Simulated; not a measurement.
**Charge transition levels of Sb started on an O site in α-quartz SiO2**

Supercell of 72 atoms (a = 9.902 Å, b = 9.902 Å, c = 10.886 Å, α = 90.00°, β = 90.00°, γ = 120.00°), the single k point (¼, ¼, ¼) without its symmetry partners, the program with PAW and plane waves, without spin–orbit coupling. Each charge state was relaxed with PBEsol; other functionals are single points on PBEsol atoms; where several starts ran, each row takes the lowest. The valence top and gap of the host come from its small cell on a dense mesh, with the band extrema sought between the mesh points, lined up by the mean potential. Energies hold the monopole and alignment terms (assumed dielectric constant 4.5) and put the Fermi level at the host's valence top.

PBEsol (host gap 5.72 eV):

```
charge  energy less that of q = 0 (eV)  moment (μB)  nearest atoms to the placed atom or the middle of the vacant sites (Å)
     0                           0.000          1.0                                        Si 2.43, Si 2.45, O 2.98, O 3.02
    −1                           4.312  0 (no spin)                                       Si 2.38, Si 2.41, Si 2.99, O 3.02
```

Task: Where do the PBEsol transition levels lie? A level (q/q′) is [E(q′) − E(q)]/(q − q′).

Result: Among the charges computed, from the valence top: (0/−1) at 4.31 eV.

Task: With a host gap of 7.67 eV, estimate where HSE06 puts the levels of the charges 0, −1.

Result: Among the charges computed, from the valence top: (0/−1) at 5.67 eV.

HSE06 (host gap 7.67 eV):

```csv
charge,energy less that of q = 0 (eV),moment (μB),nearest atoms to the placed atom or the middle of the vacant sites (Å)
0,0.000,1.0,"Si 2.43, Si 2.45, O 2.98, O 3.02"
−1,5.667,0 (no spin),"Si 2.38, Si 2.41, Si 2.99, O 3.02"
```

Task: By HSE06 the formation energies against the elements at the valence top are 8.53 eV (q = 0), 14.20 eV (q = −1). Which of these states is stable with the Fermi level 3.83 eV above the valence top?

Result: E(q) + q·E_F gives 8.53 eV (q = 0), 10.37 eV (q = −1), so q = 0 (charges beyond the list could lie lower).

Semilocal functionals tend to spread a hole or an electron that a hybrid traps, and a hybrid on PBEsol atoms lacks the distortion that traps it.

Time and hardware: 14 of the runs behind this (inputs of 2 to 72 atoms) took 2.1 s to 23 min of wall time each (median 30 s), on 2 to 8 threads of Arm Neoverse V2 (where recorded), plus one NVIDIA GB300 GPU for 5 of the runs. Among them: PBEsol single point (5 runs, 2 to 72 atoms), 2.1 to 27 s each on 7 to 8 threads, plus one NVIDIA GB300 GPU for 3 of the runs; PBEsol relaxation (72 atoms), 4.2 min on 7 threads; HSE06 single point (7 runs, 2 to 72 atoms), 3.9 s to 23 min each on 2 to 8 threads, plus one NVIDIA GB300 GPU for 2 of the runs. This isn't a like-for-like benchmark. Some machines were shared, and the program was a development build.
